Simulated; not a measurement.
# O on Cu(100): change of the work function, part 4 of 6

How does O on the hollow site change the work function of Cu(100) as the layer fills?

Plane-wave DFT, PBE, built-in PAW (the session's first sound run).

So far, work function, upper face (eV): step 2 (the clean slab) 4.57; step 3 (37 atoms, coverage 0.111 ML, cell 3x3) 4.75; step 4 (17 atoms, coverage 0.25 ML, cell 2x2) 4.96.

## Step 5: The covered slab, k-mesh 6×6×1, coverage 0.5 ML

System of this step: Cu8O (O/Cu(100)). The cell holds 18 atoms: 16 Cu and 2 O. Cell: a = 5.105 Å, b = 5.105 Å, c = 24.232 Å, α = 90.0°, β = 90.0°, γ = 90.0°. Vacuum lies along c.

Another coverage, to see how the dipoles act on each other as their distance changes.

Input file input.yaml:

```yaml
crystal:
  lattice:
    - [5.1053109602, 0.0, 0.0]
    - [0.0, 5.1053109602, 0.0]
    - [0.0, 0.0, 24.2318336866]
  atoms:
    - { symbol: Cu, position: [0.25, 0.25, 0.3714122553] }
    - { symbol: Cu, position: [0.0, 0.0, 0.4459010465] }
    - { symbol: Cu, position: [0.25, 0.25, 0.5216827619] }
    - { symbol: Cu, position: [0.0, 0.0, 0.5950011722] }
    - { symbol: Cu, position: [0.25, 0.75, 0.3714122553] }
    - { symbol: Cu, position: [0.0, 0.5, 0.4459010465] }
    - { symbol: Cu, position: [0.25, 0.75, 0.5216827619] }
    - { symbol: Cu, position: [0.0, 0.5, 0.5950011722] }
    - { symbol: Cu, position: [0.75, 0.25, 0.3714122553] }
    - { symbol: Cu, position: [0.5, 0.0, 0.4459010465] }
    - { symbol: Cu, position: [0.75, 0.25, 0.5216827619] }
    - { symbol: Cu, position: [0.5, 0.0, 0.5950011722] }
    - { symbol: Cu, position: [0.75, 0.75, 0.3714122553] }
    - { symbol: Cu, position: [0.5, 0.5, 0.4459010465] }
    - { symbol: Cu, position: [0.75, 0.75, 0.5216827619] }
    - { symbol: Cu, position: [0.5, 0.5, 0.5950011722] }
    - { symbol: O, position: [0.25, 0.25, 0.6285877447] }
    - { symbol: O, position: [0.75, 0.75, 0.6285877447] }
kpoints:
  mp_grid: { grid: [6, 6, 1] }
hamiltonian:
  xc: pbe
scf:
  occupations: { method: fermi_dirac, width: 0.1 }
  convergence: { dr2_threshold: 1.0e-08 }
efield:
  axis: 3
  dipole_correction: true
  ramp_position: 0.97
  ramp_width: 0.06
relax:
  f_tol: 0.02
  max_steps: 60
  constraints: [{ sites: [0, 1, 4, 5, 8, 9, 12, 13] }]
output:
  bader: true
  dos: { projected: true, e_range: [-8, 4] }
  write_potential: true
  write_density: true
  volumetric_format: npy
```

The run is started by

```sh
> dft run input.yaml --threads 4 --pin off --max-ram 12288MiB --backend cpu --events-out ev --progress --plain --runs-dir out
```

Numbers of over 12 decimals in the logs are rounded to 6 here.

Output:

```text
[...]
Crystal: 18 atoms, lattice volume = 631.583 Å³
Basis set: ecut = 420 eV, 12353 PW (Γ), exchange–correlation on 72×72×324 points (8 copies of the dense FFT grid, shifted against one another)
Bands: 190, of which v1, the nominal top of the filled ones, is band 158 counted from 1 (157 counted from 0)
Symmetry: 16 space group operations
[...]
2     Cu      0.0429     0.0001
     3     Cu      0.4691     0.0035
     4     Cu     -0.0216     0.0002
     5     Cu      0.0286     0.0002
     6     Cu     -0.0032     0.0001
     7     Cu      0.4691     0.0035
[...]
14     Cu      0.0429     0.0001
    15     Cu      0.4691     0.0035
    16      O     -0.9928     0.0070
    17      O     -0.9928     0.0070
  estimated error of the sums over rays = 7.1e-4 e
[key lines of the parts left out:]
SCF converged after 11 iterations
Free energy (F): -107131.368215 eV
Fermi energy:    1.995296 eV
Dipole field:    D = -0.028539 V/Å  (p = -0.099612 e·Å, saw-weighted, corrected)
Work function:   Φ+ = 5.1434 eV   Φ− = 4.4519 eV
```

Elapsed: 3.7 min, on 4 threads of Arm Neoverse V1, shared host; peak memory 3.1 GiB; 15 min of CPU time.

Step by step:

```
step  energy less that of the first step (eV)  largest force component (eV/Å)
   1                                   0.0000                          0.6205
   2                                  -0.0658                          0.4284
   3                                  -0.1213                          0.3412
   4                                  -0.1541                          0.0198
```

The run keeps the 16 symmetry operations that it works with, so distortions that break them were not tested.

The atoms that moved most (Å):

```
atom     dx     dy      dz  length
 Cu4  0.000  0.000   0.133   0.133
 Cu8  0.000  0.000   0.133   0.133
Cu16  0.000  0.000   0.133   0.133
Cu12  0.000  0.000   0.133   0.133
 Cu3  0.000  0.000  -0.046   0.046
Cu15  0.000  0.000  -0.046   0.046
 O18  0.000  0.000   0.029   0.029
 O17  0.000  0.000   0.029   0.029
```

The relaxed structure:

```cif
data_structure
_symmetry_space_group_name_H-M 'P 1'
_symmetry_Int_Tables_number 1
_cell_length_a 5.1053
_cell_length_b 5.1053
_cell_length_c 24.2318
_cell_angle_alpha 90.000
_cell_angle_beta 90.000
_cell_angle_gamma 90.000
_cell_volume 631.58
loop_
_atom_site_label
_atom_site_type_symbol
_atom_site_fract_x
_atom_site_fract_y
_atom_site_fract_z
_atom_site_occupancy
Cu1 Cu 0.25000 0.25000 0.37141 1
Cu2 Cu 0.00000 0.00000 0.44590 1
Cu3 Cu 0.25000 0.25000 0.51979 1
Cu4 Cu 0.00000 0.00000 0.60047 1
Cu5 Cu 0.25000 0.75000 0.37141 1
Cu6 Cu 0.00000 0.50000 0.44590 1
Cu7 Cu 0.25000 0.75000 0.52183 1
Cu8 Cu 0.00000 0.50000 0.60047 1
Cu9 Cu 0.75000 0.25000 0.37141 1
Cu10 Cu 0.50000 0.00000 0.44590 1
Cu11 Cu 0.75000 0.25000 0.52183 1
Cu12 Cu 0.50000 0.00000 0.60047 1
Cu13 Cu 0.75000 0.75000 0.37141 1
Cu14 Cu 0.50000 0.50000 0.44590 1
Cu15 Cu 0.75000 0.75000 0.51979 1
Cu16 Cu 0.50000 0.50000 0.60047 1
O17 O 0.25000 0.25000 0.62978 1
O18 O 0.75000 0.75000 0.62978 1
```

The density of states has structure finer than the step of the table below, so its rows give means over 0.25 eV, whole bins alone (the curve runs from -8 to 1.98 eV). Peaks (eV: height): -2.830: 93.3, -2.560: 88.7, -1.980: 95.4, -1.920: 87.7, -1.770: 85.7, -1.590: 94.0, -1.500: 85.4.

The density of states by energy, zero at the Fermi level; means over each step:

energy (eV), density of states (states/eV a cell) and a bar:
```
    -7.75        1.3 
    -7.50        1.5 
    -7.25        2.2 
    -7.00        6.0 ##
    -6.75        7.7 ###
    -6.50        8.8 ###
    -6.25        1.4 
    -6.00        7.3 ###
    -5.75        8.7 ###
    -5.50       10.3 ####
    -5.25       12.2 #####
    -5.00        9.5 ###
    -4.75       11.2 ####
    -4.50       12.4 #####
    -4.25       26.2 ###########
    -4.00       35.1 ##############
    -3.75       29.9 ############
    -3.50       39.4 ################
    -3.25       37.3 ###############
    -3.00       49.3 ####################
    -2.75       58.3 ########################
    -2.50       56.8 ########################
    -2.25       62.1 ##########################
    -2.00       69.4 #############################
    -1.75       72.1 ##############################
    -1.50       50.0 #####################
    -1.25       13.1 #####
    -1.00       16.5 ######
    -0.75       10.9 ####
    -0.50        4.7 #
    -0.25        5.3 ##
     0.00        7.2 ##
     0.25        7.3 ###
     0.50        4.3 #
     0.75        3.1 #
     1.00        8.4 ###
     1.25        3.9 #
     1.50        3.5 #
     1.75        3.5 #
```

The relaxation took 4 steps and lowered the energy by 0.15 eV; the largest force on the free atoms ends at 0.020 eV/Å.

The covered face has 5.14 eV, +0.57 eV against the clean one; the bare back face has moved by -0.13 eV, a measure of how thin the slab is.

## Step 6: The covered slab, k-mesh 12×12×1, coverage 1 ML

System of this step: Cu4O (O/Cu(100)). The cell holds 5 atoms: 4 Cu and 1 O. Its edges and angles: a = 2.553 Å, b = 2.553 Å, c = 24.232 Å, α = 90.0°, β = 90.0°, γ = 90.0°. Vacuum lies along c.

Another coverage, to see how the dipoles act on each other as their distance changes.

input.yaml, the sections that differ from step 5:

```yaml
crystal:
  lattice:
    - [2.5526554801, 0.0, 0.0]
    - [0.0, 2.5526554801, 0.0]
    - [0.0, 0.0, 24.2318336866]
  atoms:
    - { symbol: Cu, position: [0.5, 0.5, 0.3714122553] }
    - { symbol: Cu, position: [0.0, 0.0, 0.4459010465] }
    - { symbol: Cu, position: [0.5, 0.5, 0.5216827619] }
    - { symbol: Cu, position: [0.0, 0.0, 0.5950011722] }
    - { symbol: O, position: [0.5, 0.5, 0.6285877447] }
kpoints:
  mp_grid: { grid: [12, 12, 1] }
relax:
  f_tol: 0.02
  max_steps: 60
  constraints: [{ sites: [0, 1] }]
output:
  bader: true
  write_potential: true
  write_density: true
  volumetric_format: npy
# hamiltonian, scf, efield: as in step 5
```

Output:

```text
[...]
Crystal: 5 atoms, lattice volume = 157.896 Å³
Basis set: ecut = 420 eV, 3117 PW (Γ), exchange–correlation on 36×36×324 points (8 copies of the dense FFT grid, shifted against one another)
Bands: 50, of which v1, the nominal top of the filled ones, is band 41 counted from 1 (40 counted from 0)
Symmetry: 8 space group operations
[...]
- { symbol: Cu, position: [0.5, 0.5, 0.520100] }
    - { symbol: Cu, position: [0, 0.0, 0.608254] }
    - { symbol: O, position: [0.5, 0.5, 0.630663] }
--- Bader charges: 5 sites ---
  site symbol  charge [e]  shift [e]
     0     Cu     -0.0218     0.0002
     1     Cu      0.0346     0.0003
     2     Cu      0.0239     0.0001
     3     Cu      0.9025     0.0083
     4      O     -0.9390     0.0083
  estimated error of the sums over rays = 4.3e-4 e
[key lines of the parts left out:]
SCF converged after 12 iterations
Free energy (F): -27065.008058 eV
Fermi energy:    2.050873 eV
Dipole field:    D = -0.054081 V/Å  (p = -0.047190 e·Å, saw-weighted, corrected)
Work function:   Φ+ = 5.7817 eV   Φ− = 4.4713 eV
```

Wall time 49 s (4 threads); peak memory 0.53 GiB; 3.1 min of CPU time.

Relaxation path:

```
step  energy less that of the first step (eV)  largest force component (eV/Å)
   1                                   0.0000                          1.4503
   2                                  -0.0605                          1.1907
   3                                  -0.2010                          0.1440
   4                                  -0.2061                          0.0647
   5                                  -0.2072                          0.0145
```

Forces are held to the 8 operations that the run works with; a distortion that breaks them can't arise in this run.

The atoms that moved most (Å):

```
atom     dx     dy      dz  length
 Cu4  0.000  0.000   0.321   0.321
  O5  0.000  0.000   0.050   0.050
 Cu3  0.000  0.000  -0.038   0.038
```

Final coordinates:

```xyz
5
Lattice="2.5527 0.0000 0.0000 0.0000 2.5527 0.0000 0.0000 0.0000 24.2318" Properties=species:S:1:pos:R:3
Cu    1.2763    1.2763    9.0000
Cu    0.0000    0.0000   10.8050
Cu    1.2763    1.2763   12.6030
Cu    0.0000    0.0000   14.7391
O     1.2763    1.2763   15.2821
```

The relaxation took 5 steps and lowered the energy by 0.21 eV; the largest force on the free atoms ends at 0.014 eV/Å.

The covered face has 5.78 eV, +1.21 eV against the clean one; the bare back face has moved by -0.11 eV, a measure of how thin the slab is.

## Step 7: Work function against coverage

This step: plane-wave DFT, PBE, built-in PAW; work function against coverage.

The runs are now put side by side.

Numbers from this step:

```yaml
work_function_of_the_clean_face: 4.571 eV
largest_change_of_the_work_function: 1.211 eV
```

The work function of the covered face by coverage:

```
coverage (adsorbates/nm²)  work function of the covered face (eV)
                     0.00                                    4.57
                     1.71                                    4.75
                     3.84                                    4.96
                     7.67                                    5.14
                    15.35                                    5.78
```

The dipole per adsorbate comes from the change of the cell's dipole. Coverage, by row:

```
coverage (1/nm²)  coverage (ML)  work function (eV)  change (eV)  dipole per adsorbate, positive end outwards (debye)  mean height of the added atoms over the highest substrate atom (Å)
           1.705         0.1111                4.75       0.1793                                               -0.333                                                              0.7859
           3.837           0.25               4.963       0.3923                                               -0.351                                                              0.8086
           7.673            0.5               5.143       0.5728                                               -0.243                                                              0.7103
           15.35              1               5.782        1.211                                               -0.229                                                               0.543
```

## Step 8: The slab at 0.25 ML, atoms frozen

This step: plane-wave DFT, PBE, built-in PAW.

System of this step: Cu16O (O/Cu(100)). The cell holds 17 atoms: 16 Cu and 1 O. Its edges and angles: a = 5.105 Å, b = 5.105 Å, c = 24.232 Å, α = 90.0°, β = 90.0°, γ = 90.0°. Vacuum lies along c.

To see where the charge goes, the covered slab, the bare substrate and the adsorbate layer are each run at the same frozen positions and on the same grid.

Input file input.yaml:

```yaml
crystal:
  lattice:
    - [5.1053109602, 0.0, 0.0]
    - [0.0, 5.1053109602, 0.0]
    - [0.0, 0.0, 24.2318336866]
  atoms:
    - { symbol: Cu, position: [0.25, 0.25, 0.3714122553] }
    - { symbol: Cu, position: [0.0, 0.0, 0.4459010465] }
    - { symbol: Cu, position: [0.25, 0.25, 0.5180565156] }
    - { symbol: Cu, position: [-0.0018441437, -0.0018441437, 0.5969960031] }
    - { symbol: Cu, position: [0.25, 0.75, 0.3714122553] }
    - { symbol: Cu, position: [0.0, 0.5, 0.4459010465] }
    - { symbol: Cu, position: [0.25, 0.75, 0.5213119783] }
    - { symbol: Cu, position: [-0.0018441437, 0.5018441437, 0.5969960031] }
    - { symbol: Cu, position: [0.75, 0.25, 0.3714122553] }
    - { symbol: Cu, position: [0.5, 0.0, 0.4459010465] }
    - { symbol: Cu, position: [0.75, 0.25, 0.5213119783] }
    - { symbol: Cu, position: [0.5018441437, -0.0018441437, 0.5969960031] }
    - { symbol: Cu, position: [0.75, 0.75, 0.3714122553] }
    - { symbol: Cu, position: [0.5, 0.5, 0.4459010465] }
    - { symbol: Cu, position: [0.75, 0.75, 0.5250103385] }
    - { symbol: Cu, position: [0.5018441437, 0.5018441437, 0.5969960031] }
    - { symbol: O, position: [0.25, 0.25, 0.6303656889] }
kpoints:
  mp_grid: { grid: [6, 6, 1] }
hamiltonian:
  xc: pbe
scf:
  occupations: { method: fermi_dirac, width: 0.1 }
  convergence: { dr2_threshold: 1.0e-08 }
efield:
  axis: 3
  dipole_correction: true
  ramp_position: 0.97
  ramp_width: 0.06
output:
  write_potential: true
  write_density: true
  volumetric_format: npy
```

Output:

```text
[...]
Crystal: 17 atoms, lattice volume = 631.583 Å³
Basis set: ecut = 420 eV, 12353 PW (Γ)
Bands: 186, of which v1, the nominal top of the filled ones, is band 155 counted from 1 (154 counted from 0)
Symmetry: 8 space group operations
[...]
k-points: 10 of 36
[...]
SCF iter   1: F=—  HF=-106564.863347 eV  |F-HF|=—  |Δ(HF+E_count)|=         —  Δρ=3.00e-3  dr2=7.31e-2  ethr=1.77e-3  p=-0.067 e·Å  D=-1.93e-2 V/Å  ΔV_dip=0.47 eV  dr2_dipole=3.21e-3  V_vac-E_F(+/−)=4.91/4.44 eV  ⟨swp⟩=8.1  Hψ=8073  notcnv=0  defer=102
[...]
SCF iter  12: F=-106564.881986 eV  HF=-106564.881986 eV  |F-HF|=6.98e-9  |Δ(HF+E_count)|=   1.17e-7  Δρ=1.09e-6  dr2=7.16e-9  ethr=3.23e-12  p=-0.071 e·Å  D=-2.04e-2 V/Å  ΔV_dip=0.50 eV  dr2_dipole=6.08e-10  V_vac-E_F(+/−)=4.96/4.47 eV  ⟨swp⟩=17.6  Hψ=8030  notcnv=0
SCF 1 converged in 12 iterations: F = -106564.881986 eV  dr2 = 7.16e-9
[...]
SCF converged after 12 iterations
Free energy (F): -106564.881986 eV
[...]
Internal energy: -106564.673387 eV  (E = F + TS)
E sigma→0 (E₀):  -106564.777686 eV
Entropy (-TS):   -0.208600 eV (-12.271 meV/atom)
Fermi energy:    1.900776 eV
Dipole field:    D = -0.020414 V/Å  (p = -0.071253 e·Å, saw-weighted, corrected)
Work function:   Φ+ = 4.9623 eV   Φ− = 4.4677 eV
[...]
--- Band table (eV; the first three rows and the last of 10) ---
  k-point 0: bands = [... 151 lower, 1.4877, 1.4877, 1.5510, 1.6224, 1.7449, 1.7989, 1.8477, 1.8477, ... 27 higher]
  k-point 1: bands = [... 151 lower, 0.9539, 1.0332, 1.7353, 1.7874, 1.9949, 2.1144, 2.2314, 3.1005, ... 27 higher]
  k-point 2: bands = [... 151 lower, 0.9920, 1.0605, 1.9722, 2.1623, 2.2191, 2.5738, 2.8863, 3.3974, ... 27 higher]
  k-point 9: bands = [... 151 lower, 0.7246, 0.7568, 1.3888, 1.3888, 1.5891, 2.1458, 2.9527, 2.9527, ... 27 higher]
```

Elapsed: 66 s, on 4 threads; peak memory 2.8 GiB.

Reading the cycles: dr2 is the Hartree energy of the density residual (eV), the measure of convergence; HF is the Harris–Foulkes estimate of the energy, which meets the free energy F at convergence.

Numbers from this step:

```
energy at zero smearing        : -106564.7777 eV
work function, upper face      : 4.962 eV
work function, lower face      : 4.468 eV
dipole along the normal        : -0.07125 e·Å
step between the vacuum levels : 0.4947 eV
```

The work function of the upper face is 4.96 eV.

## Step 9: The substrate of the 0.25 ML cell alone

System of this step: O/Cu(100), substrate alone, atoms held. The cell holds 16 atoms: 16 Cu. Cell: a = 5.105 Å, b = 5.105 Å, c = 24.232 Å, α = 90.0°, β = 90.0°, γ = 90.0°. Vacuum lies along c.

The second part, atoms unmoved.

Changes to input.yaml since step 8:

```diff
@@ -22,3 +22,2 @@
     - { symbol: Cu, position: [0.5018441437, 0.5018441437, 0.5969960031] }
-    - { symbol: O, position: [0.25, 0.25, 0.6303656889] }
 kpoints:
```

Output:

```text
[...]
Crystal: 16 atoms, lattice volume = 631.583 Å³
Basis set: ecut = 420 eV, 12353 PW (Γ)
Bands: 183, of which v1, the nominal top of the filled ones, is band 152 counted from 1 (151 counted from 0)
Symmetry: 8 space group operations
[...]
k-points: 10 of 36
[...]
SCF iter   1: F=—  HF=-105997.883876 eV  |F-HF|=—  |Δ(HF+E_count)|=         —  Δρ=1.50e-3  dr2=4.87e-2  ethr=1.77e-3  p=-0.003 e·Å  D=-7.35e-4 V/Å  ΔV_dip=0.02 eV  dr2_dipole=8.39e-5  V_vac-E_F(+/−)=4.51/4.49 eV  ⟨swp⟩=7.1  Hψ=7496  notcnv=0  defer=90
[...]
SCF iter  12: F=-105997.902638 eV  HF=-105997.902638 eV  |F-HF|=3.91e-8  |Δ(HF+E_count)|=   1.16e-9  Δρ=5.31e-7  dr2=9.58e-10  ethr=3.29e-12  p=-0.001 e·Å  D=-4.17e-4 V/Å  ΔV_dip=0.01 eV  dr2_dipole=2.29e-12  V_vac-E_F(+/−)=4.59/4.58 eV  ⟨swp⟩=3.4  Hψ=4101  notcnv=0
SCF 1 converged in 12 iterations: F = -105997.902638 eV  dr2 = 9.58e-10
[...]
SCF converged after 12 iterations
Free energy (F): -105997.902638 eV
[...]
Internal energy: -105997.724709 eV  (E = F + TS)
E sigma→0 (E₀):  -105997.813674 eV
Entropy (-TS):   -0.177929 eV (-11.121 meV/atom)
Fermi energy:    1.845384 eV
Dipole field:    D = -0.000419 V/Å  (p = -0.001461 e·Å, saw-weighted, corrected)
Work function:   Φ+ = 4.5933 eV   Φ− = 4.5831 eV
[...]
--- Band table (eV; the first three rows and the last of 10) ---
  k-point 0: bands = [... 148 lower, 1.5395, 1.5404, 1.5459, 1.5459, 1.8252, 1.8252, 1.8358, 1.8459, ... 27 higher]
  k-point 1: bands = [... 148 lower, 0.6972, 1.6372, 1.7495, 1.7542, 2.0516, 2.0951, 2.1089, 3.1860, ... 27 higher]
  k-point 2: bands = [... 148 lower, 0.4758, 1.3975, 2.1167, 2.1185, 2.2732, 2.8525, 2.8575, 3.2562, ... 27 higher]
  k-point 9: bands = [... 148 lower, 0.7138, 0.7219, 0.7219, 0.7278, 2.1329, 2.1442, 2.1442, 2.1541, ... 27 higher]
```

It took 68 s on 4 threads; peak memory 2.7 GiB.

Numbers from this step:

```
energy at zero smearing   : -105997.8137 eV
work function, upper face : 4.593 eV
dipole along the normal   : -0.001461 e·Å
```

The work function of the upper face is 4.59 eV.

(Part 4 of 6 ends here.)

[Logs are printed without paths, hosts, clocks, repeated set-up lines and the standing remarks that a program may print on its own settings, such as how far it seeks lower states.]

[Hosts, paths, dates, database ids (printed as entryN), source tags and the programs' standing remarks are cut or masked in the printed files.]

[Maps of the electrostatic potential energy from the program leave out the sawtooth potential of an applied field or a dipole correction, so their vacuum need not be flat; planar profiles and work functions include it.]

[The density of states shown here was stored with 400 of the rows of the run's finer table, so its peaks can read low, often by over a quarter, or be missed, and its means over a window can be off by a tenth or more.]
